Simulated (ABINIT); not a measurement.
HfC: single point with PBE

HfC:

```
CELL_PARAMETERS angstrom
-1.39667 2.49718 1.84734
1.39667 -2.49718 1.84734
1.39667 2.49718 -1.84734
ATOMIC_POSITIONS crystal
Hf 0.98471 0.98471 0.00000
C 0.67945 0.17945 0.50000
```

The cell was built by a generator and needn't be a form met in nature.

```
Program             : ABINIT 10.8.3 (patched build)
Task                : single point
Functional          : PBE
Potentials or basis : JTH PAW PBE v2.0
Cutoff              : 517 eV
k mesh              : 12 × 12 × 12
Occupations         : fermi-dirac, width 0.05 eV
Spin                : no spin polarisation
```

| Quantity | Value |
| --- | --- |
| Pressure | 68.5 GPa |
| Largest force | 11.832 eV/Å |
| Band gap on the k mesh | 0.37 eV, indirect (least direct gap 0.87 eV) |

Forces in eV/Å, atoms in the order of the input:
```
Hf    0.000   0.000  11.832
C     0.000   0.000 -11.832
```

Stress tensor (GPa, compression positive):
```
170.41   0.00   0.00
  0.00 -23.93   0.00
  0.00   0.00  59.01
```

Levels at points of the mesh, in eV from the valence-band top:
| k point | band 6 | band 7 | band 8 | band 9 | band 10 | band 11 |
| --- | --- | --- | --- | --- | --- | --- |
| (0.00, 0.00, 0.00) | -4.25 | -3.20 | -1.33 | 1.95 | 3.85 | 5.06 |
| (0.50, 0.00, 0.00) | -5.80 | -3.99 | -1.92 | 3.06 | 4.48 | 5.57 |
| (0.00, 0.50, 0.00) | -4.09 | -1.66 | -0.09 | 2.06 | 4.12 | 5.26 |
| (0.50, 0.50, 0.00) | -5.71 | -2.57 | -2.42 | 3.27 | 4.75 | 5.02 |
| (0.50, 0.50, 0.50) | -5.18 | -3.34 | -0.85 | 3.14 | 5.67 | 6.76 |

It took 69 s on 1 thread of Arm Neoverse V2, on a shared host, peak memory 0.19 GiB.

Caveat: the pressure on the cell as given is tens of GPa; spin-orbit coupling is left out, which moves the levels of the heavy elements; forces of over 1 eV/Å show positions far from the minimum, so gaps and moduli don't describe the material at rest; the atomic spheres overlap. A k mesh can miss the band edges.
